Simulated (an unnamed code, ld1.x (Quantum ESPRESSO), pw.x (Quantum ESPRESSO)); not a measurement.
silicon: does the PAW potential hold in the solid?

- Element: silicon
- Generator: ld1.x (Quantum ESPRESSO) 7.5
- Type: PAW
- Functional: PBEsol
- Relativity: scalar-relativistic
- Frozen core: [Ne]
- Valence charge: 4
- Reference configuration: 3s2 3p2
- Partial waves: 3s (bound): rcut 1.65, rcutus 2.25 bohr; 3s channel at -0.25 Ry: rcut 1.65, rcutus 2.25 bohr; 3p (bound): rcut 1.40, rcutus 1.75 bohr; 3p channel at 0.65 Ry: rcut 1.40, rcutus 1.75 bohr
- Local potential: all-electron potential smoothed inside 2.15 bohr (lloc = -2)
- Core correction: a·sin(br)/r model core inside 1.75 bohr
- Augmentation charge: PSQ, radius 1.60 bohr

Crystal test: bcc Si in pw.x 7.5, no spin, 15³ k-points, Fermi–Dirac smearing 0.01 Ry, cutoffs 40/320 Ry. The reference is all-electron LAPW (unnamed code) with the same functional, mesh and smearing; V0 and B0 come from Birch–Murnaghan fits to the pressures at five volumes. Errors are pseudo minus all-electron; Δ is the rms difference of the E(V) curves that follow from these fits, minima aligned, over ±6 % about the mean V0. Mesh and smearing are coarse, so the numbers serve the comparison and aren't converged zero-temperature values; the lattice is a test structure that the element need not adopt.

| V (Å³/atom) | P all-electron (GPa) | P pseudo (GPa) |
| --- | --- | --- |
| 13.541 | 5.98 | 23.14 |
| 13.898 | 2.87 | 18.54 |
| 14.254 | 0.14 | 14.48 |
| 14.610 | -2.26 | 10.90 |
| 14.967 | -4.35 | 7.74 |

All-electron: a0 = 3.056 Å (V0 = 14.27 Å³/atom), B0 = 101.5 GPa.

Pseudopotential: mean pressure error (GPa): +14.48. The pressure does not cross zero within the volumes sampled, so no fit is given. This is a poor potential for the solid.

Problem. At the middle volume, how do free energy and pressure move when the wave cutoff is lowered (ecutrho held at 320 Ry)?

Solution.

| cutoff (Ry) | shift of F (meV/atom) | shift of P (GPa) |
| --- | --- | --- |
| 18 | +3.2 | +0.03 |
| 24 | +1.8 | -0.03 |
| 32 | +0.3 | -0.01 |

The run at the middle volume (120 k-points, 6 iterations) took about 3.2 s on one core of a shared host (AMD EPYC 9R45 96-Core Processor, 96 threads, 376 GiB, load 31).
